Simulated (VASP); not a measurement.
## Mg₂Sn in VASP 6.6.1, relaxation

INCAR

```
LREAL = .TRUE.
NSW = 40
GGA = PE
PREC = Accurate
LCHARG = .FALSE.
LASPH = .TRUE.
IBRION = 2
NBANDS = 16
EDIFF = 1E-7
ISIF = 3
NELM = 120
ENCUT = 600
ISMEAR = -1
EDIFFG = -5E-3
LWAVE = .FALSE.
SIGMA = 0.02
```

KPOINTS

```
KPOINTS created by Atomic Simulation Environment
0
Gamma
6 6 6
0 0 0
```

POSCAR

```
Sn Mg
 1.0000000000000000
     0.0000000000000000    3.2922359870000002    3.2922359870000002
     3.2922359870000002    0.0000000000000000    3.2922359870000002
     3.2922359870000002    3.2922359870000002    0.0000000000000000
 Sn  Mg
   1   2
Cartesian
  0.0000000000000000  0.0000000000000000  0.0000000000000000
  1.6461179935000001  1.6461179935000001  1.6461179935000001
  4.9383539805000005  4.9383539805000005  4.9383539805000005
```

The recommended PBE PAW datasets give the neutral cell 18 valence electrons.

Command

```
mpirun -np 1 vasp_std
```

Task: How does this run end, and what does it give?

Result: It converged. Results: relaxed cell vector lengths 4.826, 4.826, 4.826 Å; relaxed cell volume 79.46 Å³.

OSZICAR

```
N       E                     dE             d eps       ncg     rms          rms(c)
DAV:   1     0.100803143553E+03    0.10080E+03   -0.89645E+03   520   0.133E+03
DAV:   2     0.109763361684E+01   -0.99706E+02   -0.96746E+02   520   0.334E+02
DAV:   3    -0.737035357287E+01   -0.84680E+01   -0.84390E+01   680   0.792E+01
DAV:   4    -0.758266864951E+01   -0.21232E+00   -0.21229E+00   584   0.134E+01
DAV:   5    -0.759216953381E+01   -0.95009E-02   -0.95008E-02   784   0.260E+00    0.345E+00
DAV:   6    -0.736403601508E+01    0.22813E+00   -0.18642E-01   616   0.176E+00    0.196E+00
DAV:   7    -0.729839666484E+01    0.65639E-01   -0.19056E-01   624   0.270E+00    0.460E-01
DAV:   8    -0.729977816328E+01   -0.13815E-02   -0.17592E-02   640   0.144E+00    0.203E-01
DAV:   9    -0.730005863164E+01   -0.28047E-03   -0.25286E-03   672   0.498E-01    0.682E-02
DAV:  10    -0.729991936119E+01    0.13927E-03   -0.29182E-04   632   0.997E-02    0.252E-02
...
  16 F= -.74003505E+01 E0= -.74003299E+01  d E =-.897699E-05
       N       E                     dE             d eps       ncg     rms          rms(c)
DAV:   1    -0.740039603445E+01   -0.45507E-04   -0.78236E-04   616   0.389E-01    0.323E-02
DAV:   2    -0.740036496428E+01    0.31070E-04   -0.57189E-05   616   0.106E-01    0.144E-02
DAV:   3    -0.740035793135E+01    0.70329E-05   -0.16966E-05   624   0.543E-02    0.281E-03
DAV:   4    -0.740035672744E+01    0.12039E-05   -0.73994E-07   560   0.762E-03    0.932E-04
DAV:   5    -0.740035648572E+01    0.24172E-06   -0.32536E-08   256   0.165E-03    0.360E-04
DAV:   6    -0.740035626423E+01    0.22149E-06   -0.29632E-08   256   0.222E-03    0.129E-04
DAV:   7    -0.740035626569E+01   -0.14581E-08   -0.51263E-09   256   0.562E-04
  17 F= -.74003563E+01 E0= -.74003360E+01  d E =-.147186E-04
```

| ionic step | ΔE (meV/atom) | volume (Å³) | largest force (eV/Å) | pressure (GPa) | electronic steps |
| --- | --- | --- | --- | --- | --- |
| 1 | 0.0 | 71.37 | 0.000 | 5.20 | 14 |
| 2 | -33.5 | 79.65 | 0.000 | -0.06 | 11 |
| 3 | -33.5 | 79.38 | 0.000 | 0.05 | 8 |
| 4 | -33.5 | 79.38 | 0.000 | 0.05 | 2 |
| 5 | -33.5 | 79.38 | 0.000 | 0.05 | 2 |
| 6 | -33.5 | 79.38 | 0.000 | 0.05 | 2 |
| 7 | -33.5 | 79.38 | 0.000 | 0.05 | 2 |
| 11 | -33.5 | 79.38 | 0.000 | 0.05 | 2 |
| 12 | -33.5 | 79.39 | 0.000 | 0.05 | 2 |
| 13 | -33.5 | 79.39 | 0.000 | 0.05 | 2 |
| 14 | -33.5 | 79.39 | 0.000 | 0.04 | 5 |
| 15 | -33.5 | 79.40 | 0.000 | 0.04 | 5 |
| 16 | -33.5 | 79.42 | 0.000 | 0.03 | 7 |
| 17 | -33.5 | 79.46 | 0.000 | 0.02 | 7 |

These settings aren't sound, so the numbers aren't properties of the crystal. The volume moved far on the plane waves of the start cell, so a restart from CONTCAR is due.

On sound settings the PBE relaxation ends at 78.86 Å³.

Time and hardware: the VASP run behind this (3 atoms in its input) needed 4.7 min of wall time on one MPI rank of Intel Xeon Platinum 8488C. The host was shared with other jobs.
